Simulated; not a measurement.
rocksalt-structured ZrN

Method: PBE, scalar-relativistic; no spin polarisation; PAW, 420 eV, 6×6×6 k-mesh, Gaussian smearing of 0.05 eV. The datasets are the program's generated set soft_2.

```yaml
crystal:
  lattice:
    - [0.00000, 4.59418, 4.59418]
    - [4.59418, 0.00000, 4.59418]
    - [2.29709, 2.29709, 0.00000]
  atoms:
    - { symbol: Zr, position: [0.25000, 0.25000, 0.50000] }
    - { symbol: N, position: [0.00000, 0.00000, 0.00000] }
    - { symbol: Zr, position: [0.25000, 0.75000, 0.50000] }
    - { symbol: N, position: [0.00000, 0.50000, 0.00000] }
    - { symbol: Zr, position: [0.75000, 0.25000, 0.50000] }
    - { symbol: N, position: [0.50000, 0.00000, 0.00000] }
    - { symbol: Zr, position: [0.75000, 0.75000, 0.50000] }
    - { symbol: N, position: [0.50000, 0.50000, 0.00000] }
```

The start was a prototype's sites filled with these elements; the Crystallography Open Database holds the compound in this structure.

The cell above (space group Fm-3m at a tolerance of 0.05 Å) comes from a relaxation within its symmetry on a finer mesh. All atoms were then moved at random (spread 0.15 Å) and the cell was relaxed without symmetry.

A non-hydrostatic stress of up to 0.2 GPa remains in this cell.

Does the structure survive?

It returns: the energy ends within 0.1 meV/atom of the undisturbed cell and space group Fm-3m is found again (tolerance 0.05 Å). The test covers only distortions that fit this cell.

step (a selection, trial steps included), E − E(end) (meV/atom) and a bar:
```
        1      588.0 ##############################
        2      175.0 #########
        3       50.5 ###
        4        0.7 
        5        0.0 
        6        0.0
```

The k-mesh is coarse, so small energy differences aren't converged.

Wall-clock times with 8 atoms in the input, where recorded: PBE single point, 5.2 s; PBE cell relaxation, 2.7 min. They ran on 2 threads of Arm Neoverse V2. Launch command: `dft run input.yaml --threads 2 --pin off --max-ram 2662MiB --backend cpu --events-out ev --progress --plain --runs-dir out`. The times give a sense of scale, and aren't a controlled comparison. The hosts were shared, so the times are rough. The program was a development build.
